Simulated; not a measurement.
Trial structure of Mg2ZnTe3, not yet relaxed:

```yaml
crystal:
  lattice:
    - [4.16072, 0.00000, 0.00000]
    - [-2.08036, 3.60329, 0.00000]
    - [0.00000, 0.00000, 20.32462]
  atoms:
    - { symbol: Mg, position: [0.00000, 0.00000, 0.08333] }
    - { symbol: Mg, position: [0.00000, 0.00000, 0.75000] }
    - { symbol: Mg, position: [0.00000, 0.00000, 0.91667] }
    - { symbol: Mg, position: [0.00000, 0.00000, 0.25000] }
    - { symbol: Zn, position: [0.00000, 0.00000, 0.41667] }
    - { symbol: Zn, position: [0.00000, 0.00000, 0.58333] }
    - { symbol: Te, position: [0.33333, 0.66667, 0.00000] }
    - { symbol: Te, position: [0.33333, 0.66667, 0.33333] }
    - { symbol: Te, position: [0.33333, 0.66667, 0.66667] }
    - { symbol: Te, position: [0.66667, 0.33333, 0.16667] }
    - { symbol: Te, position: [0.66667, 0.33333, 0.50000] }
    - { symbol: Te, position: [0.66667, 0.33333, 0.83333] }
```

The calculation used DFT PBE, scalar-relativistic, plane waves, PAW. Plane waves to 420 eV, a k mesh through Γ of 6×6×1 on the computed 12-atom cell and Gaussian smearing (0.10 eV); no spin polarisation.

Energies over the elements count from the elements' standard structures at the same level, with no fitted energy shifts.

Q: What does a single point on this coarse mesh give?

A: The pressure is 1.0 GPa (the mean over three directions, positive in compression), the largest force is 0.40 eV/Å, and the energy is −0.58 eV/atom against the elements. The shortest distance is 2.94 Å.

Q: Is it a good guess?

A: A good one: relaxing gains under 0.1 eV/atom (the start's value is from the coarse mesh, so the gain is rough) in 8 ionic steps and ends at −0.59 eV/atom on the finer mesh. The symmetry stays P-6m2 (No. 187). The volume per atom grows by 2.0 %, from 25.4 to 25.9 Å³. The shortest distance goes from 2.94 Å (Mg–Te and Zn–Te) to 2.91 Å (Zn–Te). Conventional cell: a = 4.197 Å, c = 20.373 Å. Mg on its first site has 6 Te at 2.98 Å and 2 Mg at 3.46 Å; Zn has 6 Te at 2.91–2.92 Å, 1 Zn at 3.27 Å and 1 Mg at 3.36 Å; Te on a site of symmetry -6m2 has 6 Mg at 2.98 Å; 4 more sites not described.

The last run used a 12×12×2 mesh (in the run's order of axes) for its 12-atom cell and Gaussian smearing of 0.10 eV. These runs have no spin–orbit coupling, which can matter for Te. The reference form of Te is held partly by dispersion forces, which this level lacks. The relaxation can't lower the symmetry of the start, and the grade says only how near the guess is to its own end. Symmetry constrained the relaxation, so the result can be a saddle point.

Wall times with 12 atoms in the input, where recorded: PBE single point, 36 s; PBE cell relaxation (2 runs), 2.9 to 16 min each. They ran on one thread of Intel Xeon at 2.5 GHz (Skylake/Cascade Lake). Launch command: `dft run input.yaml --threads 1 --pin off --max-ram 2560MiB --backend cpu --events-out ev --progress --plain --runs-dir out`. Each time covers all that its run computed. The hosts were shared with other jobs. The program was a development build.
